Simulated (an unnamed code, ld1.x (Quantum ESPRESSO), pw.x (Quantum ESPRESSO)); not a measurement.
# Equation-of-state test of one TM potential (S (Z = 16))

| Property | Result |
| --- | --- |
| Element | sulfur (S) |
| Generator | ld1.x (Quantum ESPRESSO) 7.5 |
| Type | norm-conserving Troullier–Martins (Kleinman–Bylander form) |
| Functional | PBE |
| Relativity | scalar-relativistic |
| Frozen core | [Ne] |
| Valence charge | 6 |
| Reference configuration | 3s2 3p3.5 (charge +0.5) |
| Partial waves | 3s (bound): rc 1.25 bohr; 3p (bound): rc 1.15 bohr; 3d channel at 0.3 Ry: rc 1.30 bohr |
| Local potential | all-electron potential smoothed inside 0.90 bohr (lloc = -1) |
| Core correction | none |

Atomic tests: cutoffs needed: 80 Ry and 140 Ry (the cutoffs (Ry, on a coarse ladder) from which the occupation-weighted sum of valence levels, in a spherical-Bessel basis at the reference potential, stays within 10 and 1 mRy of its value at 400 Ry); ghost test: ghost state, extra bound levels that the all-electron valence spectrum of the same l lacks: s at -33.3 eV; a true bound ghost makes a file unfit for plane-wave use (spherical-Bessel basis up to 400 Ry, 20 bohr box); configuration tests: 2 of 7 tests not solved or not reliable.

Crystal test: bcc S in pw.x 7.5, no spin, 15³ k-points, Fermi–Dirac smearing 0.01 Ry, cutoffs 170/680 Ry. The reference is all-electron LAPW (unnamed code) with the same functional, mesh and smearing; V0 and B0 come from Birch–Murnaghan fits to the pressures at five volumes. Errors are pseudo minus all-electron; Δ is the rms difference of the E(V) curves that follow from these fits, minima aligned, over ±6 % about the mean V0. Mesh and smearing are coarse, so the numbers serve the comparison and aren't converged zero-temperature values; the lattice is a test structure that the element need not adopt.

```tsv
V (Å³/atom)	P all-electron (GPa)	P pseudo (GPa)
14.895	5.71	-9.26
15.287	3.14	-11.18
15.679	0.88	-12.84
16.071	-1.10	-14.18
16.463	-2.84	-15.27
```

All-electron: a0 = 3.165 Å (V0 = 15.85 Å³/atom), B0 = 80.8 GPa.

Pseudopotential: mean pressure error (GPa): -13.71. The pressure does not cross zero within the volumes sampled, so no fit is given. This is a poor potential for the solid. Note: ghost state, extra bound levels that the all-electron valence spectrum of the same l lacks: s at -33.3 eV. A true bound ghost makes a file unfit for plane-wave use. Atomic configuration tests: 2 of 7 tests not solved or not reliable.

Q: At the middle volume, how do free energy and pressure move when the wave cutoff is lowered (ecutrho kept at four times it)?

A:

```json
{"cutoff (Ry)": "76", "shift of F (meV/atom)": "+1718.3", "shift of P (GPa)": "-67.04"}
{"cutoff (Ry)": "102", "shift of F (meV/atom)": "+302.3", "shift of P (GPa)": "-10.85"}
```

The run at the middle volume (120 k-points, 55 iterations) took about 3.2 min on one core of a shared host (Intel(R) Xeon(R) Gold 6455B, 64 threads, 503 GiB, load 24).
